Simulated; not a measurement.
# YAs (rocksalt type): optics runs under varied settings

Aim: run 3 optics inputs for YAs (rocksalt type) as typed, and read from each log whether it ends well.

Method: plane waves, PAW; the settings change from run to run, as each input shows.

1 further run of the same task is left out (it didn't finish). Runs told in other sessions of the task aren't counted.

**1. The structure to begin with**

Symmetry: Fm-3m, No. 225, cubic system. The conventional cell has a = 5.826 Å, b = 5.826 Å, c = 5.826 Å, α = 90.00°, β = 90.00°, γ = 90.00°. Y (site symmetry m-3m) has 6 As at 2.91 Å in its first shell of neighbours. As (site symmetry m-3m) has 6 Y at 2.91 Å in its first shell of neighbours.

Structure file:

```
CELL_PARAMETERS angstrom
0.00000 2.91280 2.91280
2.91280 0.00000 2.91280
2.91280 2.91280 0.00000
ATOMIC_POSITIONS crystal
Y 0.00000 0.00000 0.00000
As 0.50000 0.50000 0.50000
```

Cell and atoms come from an earlier r2SCAN relaxation.

For scale, an earlier run with the standard settings (PBE, 6×6×6, gaussian width 0.1 eV, scissors 0 eV) gave tallest peak of ε₂: 15.8 at 1.20 eV.

**2. Input 1**

File input.yaml:

```yaml
crystal:
  lattice:
    - [0.0, 2.9128000809, 2.9128000809]
    - [2.9128000809, 0.0, 2.9128000809]
    - [2.9128000809, 2.9128000809, 0.0]
  atoms:
    - { symbol: "Y", position: [0.0, 0.0, 0.0] }
    - { symbol: As, position: [0.5, 0.5, 0.5] }
kpoints:
  mp_grid: { grid: [4, 4, 4] }
hamiltonian:
  xc: lda
scf:
  occupations: { method: fermi_dirac, width: 0.02 }
output:
  optics:
    e_range: [2, 20]
    de: 0.05
    sigma: 0.03
    scissors: 0
    scheme: fermi_dirac
    drude_damping: 0.05
    bands: auto
```

Command:

```sh
> dft run input.yaml --threads 4 --pin off --max-ram 3686MiB --backend cpu --events-out ev --progress --plain --runs-dir out
```

What it wrote:

```text
Warning: RAYON_NUM_THREADS=4 ignored (pool sized by the plan → 4); use --threads N
Engine: dft, aarch64-unknown-linux-gnu
Pseudopotentials: kind: paw
Pseudopotential: Y, paw, valence charge 11, recommended cutoff 420 eV (normal), Y.paw
Pseudopotential: As, paw, valence charge 15, recommended cutoff 420 eV (normal), As.paw
Functional definition: SPW92
  exchange = slater_x
  correlation = pw_c
Crystal: 2 atoms, lattice volume = 49.427 Å³
Basis set: ecut = 420 eV, 941 PW (Γ)
Bands: 17, of which v1, the nominal top of the filled ones, is band 13 counted from 1 (12 counted from 0)
Symmetry: 48 space group operations
Space group: Fm-3m (ITA 225), of the structure as read, at distance tolerance 3.7e-5 Å
k-points: 8 of 64
Non-local potential: Y, projectors of the file, l = 0: 3, l = 1: 2, l = 2: 2, l = 3: 1
Non-local potential: As, projectors of the file, l = 0: 2, l = 1: 2, l = 2: 3, l = 3: 1
PAW form: soft (Blöchl's): semilocal exchange-correlation on the pseudo side does not see the compensation charge
PAW frozen core: Y, regenerated for the run's functional, and the local potential with it (the file was generated under x = pbe(κ = 0.804, μ = 0.2195149727645171), c = pbe(β = 0.06672455060314922))
PAW frozen core: As, regenerated for the run's functional, and the local potential with it (the file was generated under x = pbe(κ = 0.804, μ = 0.2195149727645171), c = pbe(β = 0.06672455060314922))
PAW one-centre angular grid: Y, 590 points (default); XC on 64 Gauss nodes
PAW one-centre angular grid: As, 590 points (default); XC on 64 Gauss nodes
Initial density: superposition of atomic densities (neutral atoms: chi_scale 0, normalization atom), corrected by the library's trained network
Initial wavefunctions: pseudopotential atomic-orbital guess
Functional: x = slater, c = lda
SCF iter   1: F=—  HF=-8522.396360 eV  |F-HF|=—  |Δ(HF+E_count)|=         —  Δρ=4.85e-3  dr2=4.74e-3  ethr=1.77e-3  ⟨swp⟩=6.1  Hψ=632  notcnv=0
preconditioner: auto → none  [insulator: Δε(μ)=0.731 eV  Ē_g=7.338 eV  σ=0.020 eV  W_gap=1.00  n_scr=14 (ndim 8)  ℏωp=14.9 eV  f_vac=0.000  D(μ)=0.00/eV (n_scr^D=0)  ε∞_Penn≈5.1]
SCF iter   2: F=—  HF=-8522.395058 eV  |F-HF|=—  |Δ(HF+E_count)|=   1.30e-3  Δρ=2.11e-3  dr2=8.56e-4  ethr=1.82e-5  ⟨swp⟩=2.5  Hψ=289  notcnv=0
SCF iter   3: F=—  HF=-8522.395005 eV  |F-HF|=—  |Δ(HF+E_count)|=   5.27e-5  Δρ=7.47e-4  dr2=2.61e-4  ethr=3.29e-6  ⟨swp⟩=2.0  Hψ=266  notcnv=0
SCF iter   4: F=—  HF=-8522.394919 eV  |F-HF|=—  |Δ(HF+E_count)|=   8.61e-5  Δρ=1.73e-4  dr2=7.37e-6  ethr=1.00e-6  ⟨swp⟩=2.9  Hψ=221  notcnv=0
SCF iter   5: F=—  HF=-8522.394919 eV  |F-HF|=—  |Δ(HF+E_count)|=   3.39e-7  Δρ=1.58e-5  dr2=1.06e-7  ethr=2.84e-8  ⟨swp⟩=2.1  Hψ=239  notcnv=0
SCF iter   6: F=—  HF=-8522.394916 eV  |F-HF|=—  |Δ(HF+E_count)|=   2.72e-6  Δρ=4.90e-6  dr2=4.18e-9  ethr=4.08e-10  ⟨swp⟩=3.0  Hψ=239  notcnv=0
SCF iter   7: F=—  HF=-8522.394916 eV  |F-HF|=—  |Δ(HF+E_count)|=  4.91e-11  Δρ=8.90e-7  dr2=4.81e-10  ethr=1.61e-11  ⟨swp⟩=2.0  Hψ=230  notcnv=0
SCF iter   8: F=—  HF=-8522.394916 eV  |F-HF|=—  |Δ(HF+E_count)|=  3.00e-10  Δρ=1.78e-7  dr2=1.66e-11  ethr=1.85e-12  ⟨swp⟩=2.0  Hψ=230  notcnv=0
SCF iter   9: F=-8522.394916 eV  HF=-8522.394916 eV  |F-HF|=1.82e-12  |Δ(HF+E_count)|=  1.09e-11  Δρ=1.49e-8  dr2=1.13e-13  ethr=1.00e-12  ⟨swp⟩=3.0  Hψ=290  notcnv=0
SCF 1 converged in 9 iterations: F = -8522.394916 eV  dr2 = 1.13e-13
NSCF: frozen V_eff on 8 k-points
Optics k sum: 0 of 8 k-points
[...]
output.optics: what the bands over the 60 summed would add to eps1, eps2 and the energy-loss function is held between a lower and an upper bound (4 Lanczos steps). eps1, eps2 and their loss function (loss_summed_bands) are given on every row as the summed bands alone make them. Along an axis, on a row where the two bounds hold the loss function to about 1 % of the greater of itself and 0.5 % of |1/eps|, its cell (loss_completed) is given, with the completed eps1 and eps2 that it is formed of (a cell that is left empty reads nan in the table and null in the record). The two bounds hold it so along every axis on all 361 rows up to 20.000 eV. The run works to bound the rows up to 35.011 eV and no higher ones: a peak of the loss function over that energy may be left empty with no warning. To have the run work for it, set output.optics.bands.spectra_wanted_up_to to a higher energy. perfect_screening_sum, loss_f_sum_n_eff and, beside carriers, perfect_screening_limit are those of loss_summed_bands: over the bounded function the two sums would run over rows that are not all bounded, and lack what the bands left out lay past the top of the energy grid. Bounded is said of the bands left out alone, which are those that the basis at basis.ecutwfc holds: it says nothing of that cutoff, of the k-point mesh, of what the sum inside its cells errs by (eps2_relative_error), of the factors of all_electron_strengths, nor of how far the SCF is converged. The bands left out are taken at the k-points, and what their mean over the points' cells stands off that by is in neither bound: the run's estimate of it, which the test of a row counts in, is 0.05 % of |eps| at the most among the values given; where the mean stood off by over 0.5 % the points' spread read 0.1 to 3 times that
SCF converged after 9 iterations
Free energy (F): -8522.394916 eV
Harris-Foulkes:  -8522.394916 eV  (|F-HF|=1.82e-12)
Internal energy: -8522.394916 eV  (E = F + TS)
E sigma→0 (E₀):  -8522.394916 eV
Fermi energy:    10.078126 eV
--- Per-component energies (eV) ---
  E_band       = -332.078543
  E_kinetic    = 409.992036
  E_local      = -2355.022699  (includes V_loc(G=0)·N_el)
  E_nonlocal   = -611.952375
  E_hartree    = 1167.282411
  E_xc         = -251.918645
  E_vxc        = -279.769856  (∫ρ·V_xc dr)
  E_paw        = -4478.163236  (= ΣΔE_a)
  E_vpaw       = 170.109527  (= ΣTr[D̂ρ^β])
  E_aug_tail   = 0.000012  (compensation charges beyond the density's cutoff)
  E_ewald      = -2405.017234
  E_core_change = 2.404816  (= ΣΔE_core)
  E_smearing   = -0.000000  (= −TS)
  E_closure    = -0.000000  (closes the sum)
  Σ components = -8522.394916   (vs F -8522.394916, Δ=0.00e0)
--- Band table (eV; the first three rows and the last of 8) ---
  k-point 0: bands = ["-32.1478", "-24.3538", "-24.3538", "-24.3393", "-24.3393", "-24.3393", "-12.1303", "-12.1303", "-12.1303", "-0.7796", "10.6609", "10.6609", "10.6609", "11.5088", "11.5088", "11.5088", "12.2914"]
  k-point 1: bands = ["-32.1417", "-24.3541", "-24.3541", "-24.3391", "-24.3389", "-24.3389", "-12.2340", "-12.1367", "-12.1367", "-0.1739", "7.6610", "8.9733", "8.9733", "12.1926", "12.4230", "12.4230", "14.9935"]
  k-point 2: bands = ["-32.1356", "-24.3545", "-24.3545", "-24.3390", "-24.3386", "-24.3386", "-12.3341", "-12.1431", "-12.1431", "0.6016", "5.8835", "8.1921", "8.1921", "13.7639", "13.7639", "13.8621", "14.0898"]
  k-point 7: bands = ["-32.1323", "-24.3540", "-24.3523", "-24.3388", "-24.3388", "-24.3380", "-12.2433", "-12.2433", "-12.2001", "0.3782", "7.8212", "7.8212", "7.8785", "12.8648", "12.8648", "13.8662", "14.5108"]
```

Wall time 7.8 s (4 threads of Arm Neoverse V2, shared host); peak memory 0.7 GiB.

optics.tsv begins:

```
# eps2_relative_error = 0.0075
# drude_weight_relative_error = 0.0667
# drude_damping_ev = 5e-2
# drude_plasma_energy_squared_ev2(xx yy zz xy xz yz) = 5.895369 5.895369 5.895369 0.000000 -0.000000 0.000000
# drude_plasma_energy_ev(xx yy zz) = 2.428038 2.428038 2.428038
# f_sum_n_eff(xx yy zz) = 16.673496 16.673496 16.673496 of n_electrons = 26.000000
# n_bands = 60
# n_bands_set_by = photon_energy
# valid_up_to_ev = 41.760077
```

The dielectric function from optics.tsv (isotropic), one row in 9 (narrow peaks fall between the rows):

```
E (eV)  ε₂ xx  ε₁ xx
  2.00  11.17   7.47
  2.45  10.92   7.59
  2.90  11.22   6.51
  3.35  11.44   5.10
  3.80  11.59   4.13
  4.25  11.09   2.31
  4.70  10.41   1.37
  5.15  11.49  -0.23
  5.60   7.88  -1.97
  6.05   7.38  -1.67
  6.50   5.79  -2.34
  6.95   7.24  -1.01
  7.40   6.26  -6.36
  7.85   2.38  -4.09
  8.30   2.08  -3.01
  8.75   1.75  -2.43
  9.20   1.08  -2.04
  9.65   0.73  -1.13
 10.10   0.98  -0.36
 10.55   2.25  -0.44
 11.00   1.47  -0.89
 11.45   1.27  -0.60
 11.90   1.50  -0.65
 12.35   1.33  -0.83
 12.80   0.71  -0.64
 13.25   0.65  -0.40
 13.70   0.77  -0.17
 14.15   0.85  -0.32
 14.60   0.54  -0.42
 15.05   0.25  -0.21
 15.50   0.26  -0.10
 15.95   0.19   0.09
 16.40   0.16   0.20
 16.85   0.19   0.34
 17.30   0.18   0.36
 17.75   0.14   0.43
 18.20   0.11   0.51
 18.65   0.10   0.59
 19.10   0.14   0.69
 19.55   0.12   0.68
 20.00   0.08   0.78
```

Tallest peaks of ε₂: 11.5 at 3.30 eV, 11.7 at 3.90 eV, 11.8 at 5.25 eV. The bands are partly filled, so the low end hangs on the mesh and the damping.

**3. Input 2**

Changes to input.yaml since step 2:

```diff
@@ -16,8 +16,8 @@
   optics:
-    e_range: [2, 20]
+    e_range: [0, 15]
     de: 0.05
-    sigma: 0.03
+    sigma: 0.4
     scissors: 0
-    scheme: fermi_dirac
-    drude_damping: 0.05
-    bands: auto
+    scheme: gaussian
+    drude_damping: 0.2
+    bands: { spectra_wanted_up_to: 15 }
```

Command:

```sh
> dft run input.yaml --threads 4 --pin off --max-ram 3686MiB --backend cpu --events-out ev --progress --plain --runs-dir out
```

What it wrote:

```text
Warning: RAYON_NUM_THREADS=4 ignored (pool sized by the plan → 4); use --threads N
Engine: dft, aarch64-unknown-linux-gnu
Pseudopotentials: kind: paw
Pseudopotential: Y, paw, valence charge 11, recommended cutoff 420 eV (normal), Y.paw
Pseudopotential: As, paw, valence charge 15, recommended cutoff 420 eV (normal), As.paw
Functional definition: SPW92
  exchange = slater_x
  correlation = pw_c
Crystal: 2 atoms, lattice volume = 49.427 Å³
Basis set: ecut = 420 eV, 941 PW (Γ)
Bands: 17, of which v1, the nominal top of the filled ones, is band 13 counted from 1 (12 counted from 0)
Symmetry: 48 space group operations
Space group: Fm-3m (ITA 225), of the structure as read, at distance tolerance 3.7e-5 Å
k-points: 8 of 64
Non-local potential: Y, projectors of the file, l = 0: 3, l = 1: 2, l = 2: 2, l = 3: 1
Non-local potential: As, projectors of the file, l = 0: 2, l = 1: 2, l = 2: 3, l = 3: 1
PAW form: soft (Blöchl's): semilocal exchange-correlation on the pseudo side does not see the compensation charge
PAW frozen core: Y, regenerated for the run's functional, and the local potential with it (the file was generated under x = pbe(κ = 0.804, μ = 0.2195149727645171), c = pbe(β = 0.06672455060314922))
PAW frozen core: As, regenerated for the run's functional, and the local potential with it (the file was generated under x = pbe(κ = 0.804, μ = 0.2195149727645171), c = pbe(β = 0.06672455060314922))
PAW one-centre angular grid: Y, 590 points (default); XC on 64 Gauss nodes
PAW one-centre angular grid: As, 590 points (default); XC on 64 Gauss nodes
Initial density: superposition of atomic densities (neutral atoms: chi_scale 0, normalization atom), corrected by the library's trained network
Initial wavefunctions: pseudopotential atomic-orbital guess
Functional: x = slater, c = lda
SCF iter   1: F=—  HF=-8522.396360 eV  |F-HF|=—  |Δ(HF+E_count)|=         —  Δρ=4.85e-3  dr2=4.74e-3  ethr=1.77e-3  ⟨swp⟩=6.1  Hψ=632  notcnv=0
preconditioner: auto → none  [insulator: Δε(μ)=0.731 eV  Ē_g=7.338 eV  σ=0.020 eV  W_gap=1.00  n_scr=14 (ndim 8)  ℏωp=14.9 eV  f_vac=0.000  D(μ)=0.00/eV (n_scr^D=0)  ε∞_Penn≈5.1]
SCF iter   2: F=—  HF=-8522.395058 eV  |F-HF|=—  |Δ(HF+E_count)|=   1.30e-3  Δρ=2.11e-3  dr2=8.56e-4  ethr=1.82e-5  ⟨swp⟩=2.5  Hψ=289  notcnv=0
SCF iter   3: F=—  HF=-8522.395005 eV  |F-HF|=—  |Δ(HF+E_count)|=   5.27e-5  Δρ=7.47e-4  dr2=2.61e-4  ethr=3.29e-6  ⟨swp⟩=2.0  Hψ=266  notcnv=0
SCF iter   4: F=—  HF=-8522.394919 eV  |F-HF|=—  |Δ(HF+E_count)|=   8.61e-5  Δρ=1.73e-4  dr2=7.37e-6  ethr=1.00e-6  ⟨swp⟩=2.9  Hψ=221  notcnv=0
SCF iter   5: F=—  HF=-8522.394919 eV  |F-HF|=—  |Δ(HF+E_count)|=   3.39e-7  Δρ=1.58e-5  dr2=1.06e-7  ethr=2.84e-8  ⟨swp⟩=2.1  Hψ=239  notcnv=0
SCF iter   6: F=—  HF=-8522.394916 eV  |F-HF|=—  |Δ(HF+E_count)|=   2.72e-6  Δρ=4.90e-6  dr2=4.18e-9  ethr=4.08e-10  ⟨swp⟩=3.0  Hψ=239  notcnv=0
SCF iter   7: F=—  HF=-8522.394916 eV  |F-HF|=—  |Δ(HF+E_count)|=  4.91e-11  Δρ=8.90e-7  dr2=4.81e-10  ethr=1.61e-11  ⟨swp⟩=2.0  Hψ=230  notcnv=0
SCF iter   8: F=—  HF=-8522.394916 eV  |F-HF|=—  |Δ(HF+E_count)|=  3.00e-10  Δρ=1.78e-7  dr2=1.66e-11  ethr=1.85e-12  ⟨swp⟩=2.0  Hψ=230  notcnv=0
SCF iter   9: F=-8522.394916 eV  HF=-8522.394916 eV  |F-HF|=1.82e-12  |Δ(HF+E_count)|=  1.09e-11  Δρ=1.49e-8  dr2=1.13e-13  ethr=1.00e-12  ⟨swp⟩=3.0  Hψ=290  notcnv=0
SCF 1 converged in 9 iterations: F = -8522.394916 eV  dr2 = 1.13e-13
NSCF: frozen V_eff on 8 k-points
Optics k sum: 0 of 8 k-points
[...]
output.optics: what the bands over the 35 summed would add to eps1, eps2 and the energy-loss function is held between a lower and an upper bound (6 Lanczos steps). eps1, eps2 and their loss function (loss_summed_bands) are given on every row as the summed bands alone make them. Along an axis, on a row where the two bounds hold the loss function to about 1 % of the greater of itself and 0.5 % of |1/eps|, its cell (loss_completed) is given, with the completed eps1 and eps2 that it is formed of (a cell that is left empty reads nan in the table and null in the record). The two bounds hold it so along every axis on all 300 rows up to 15.000 eV. The run works to bound the rows up to 15.000 eV and no higher ones: a peak of the loss function over that energy may be left empty with no warning. To have the run work for it, set output.optics.bands.spectra_wanted_up_to to a higher energy. perfect_screening_sum, loss_f_sum_n_eff and, beside carriers, perfect_screening_limit are those of loss_summed_bands: over the bounded function the two sums would run over rows that are not all bounded, and lack what the bands left out lay past the top of the energy grid. Bounded is said of the bands left out alone, which are those that the basis at basis.ecutwfc holds: it says nothing of that cutoff, of the k-point mesh, of what the sum inside its cells errs by (eps2_relative_error), of the factors of all_electron_strengths, nor of how far the SCF is converged. The bands left out are taken at the k-points, and what their mean over the points' cells stands off that by is in neither bound: the run's estimate of it, which the test of a row counts in, is 0.11 % of |eps| at the most among the values given; where the mean stood off by over 0.5 % the points' spread read 0.1 to 3 times that
SCF converged after 9 iterations
Free energy (F): -8522.394916 eV
Harris-Foulkes:  -8522.394916 eV  (|F-HF|=1.82e-12)
Internal energy: -8522.394916 eV  (E = F + TS)
E sigma→0 (E₀):  -8522.394916 eV
Fermi energy:    10.078126 eV
--- Per-component energies (eV) ---
  E_band       = -332.078543
  E_kinetic    = 409.992036
  E_local      = -2355.022699  (includes V_loc(G=0)·N_el)
  E_nonlocal   = -611.952375
  E_hartree    = 1167.282411
  E_xc         = -251.918645
  E_vxc        = -279.769856  (∫ρ·V_xc dr)
  E_paw        = -4478.163236  (= ΣΔE_a)
  E_vpaw       = 170.109527  (= ΣTr[D̂ρ^β])
  E_aug_tail   = 0.000012  (compensation charges beyond the density's cutoff)
  E_ewald      = -2405.017234
  E_core_change = 2.404816  (= ΣΔE_core)
  E_smearing   = -0.000000  (= −TS)
  E_closure    = -0.000000  (closes the sum)
  Σ components = -8522.394916   (vs F -8522.394916, Δ=0.00e0)
--- Band table (eV; the first three rows and the last of 8) ---
  k-point 0: bands = ["-32.1478", "-24.3538", "-24.3538", "-24.3393", "-24.3393", "-24.3393", "-12.1303", "-12.1303", "-12.1303", "-0.7796", "10.6609", "10.6609", "10.6609", "11.5088", "11.5088", "11.5088", "12.2914"]
  k-point 1: bands = ["-32.1417", "-24.3541", "-24.3541", "-24.3391", "-24.3389", "-24.3389", "-12.2340", "-12.1367", "-12.1367", "-0.1739", "7.6610", "8.9733", "8.9733", "12.1926", "12.4230", "12.4230", "14.9935"]
  k-point 2: bands = ["-32.1356", "-24.3545", "-24.3545", "-24.3390", "-24.3386", "-24.3386", "-12.3341", "-12.1431", "-12.1431", "0.6016", "5.8835", "8.1921", "8.1921", "13.7639", "13.7639", "13.8621", "14.0898"]
  k-point 7: bands = ["-32.1323", "-24.3540", "-24.3523", "-24.3388", "-24.3388", "-24.3380", "-12.2433", "-12.2433", "-12.2001", "0.3782", "7.8212", "7.8212", "7.8785", "12.8648", "12.8648", "13.8662", "14.5108"]
```

It took 3.4 s on 4 threads of Arm Neoverse V2, shared host; peak memory 0.52 GiB.

From the head of optics.tsv:

```
# eps2_relative_error = 0.0007
# drude_weight_relative_error = 0.0668
# drude_damping_ev = 2e-1
# drude_plasma_energy_squared_ev2(xx yy zz xy xz yz) = 5.894698 5.894698 5.894698 -0.000000 -0.000000 -0.000000
# drude_plasma_energy_ev(xx yy zz) = 2.427900 2.427900 2.427900
# f_sum_n_eff(xx yy zz) = 15.193951 15.193951 15.193951 of n_electrons = 26.000000
# n_bands = 35
# n_bands_set_by = photon_energy
# valid_up_to_ev = 23.293586
```

The dielectric function from optics.tsv (isotropic), one row in 19 (narrow peaks fall between the rows):

```csv
E (eV),ε₂ xx,ε₁ xx
0.05,555.84,-113.18
1.00,13.42,13.58
1.95,11.66,7.81
2.90,11.25,6.43
3.85,11.41,3.68
4.80,10.79,1.02
5.75,8.11,-2.00
6.70,6.58,-1.85
7.65,4.15,-4.81
8.60,1.82,-2.68
9.55,0.88,-1.37
10.50,1.63,-0.42
11.45,1.31,-0.62
12.40,1.15,-0.79
13.35,0.71,-0.38
14.30,0.71,-0.40
```

(Continued in part 2 of 2.)
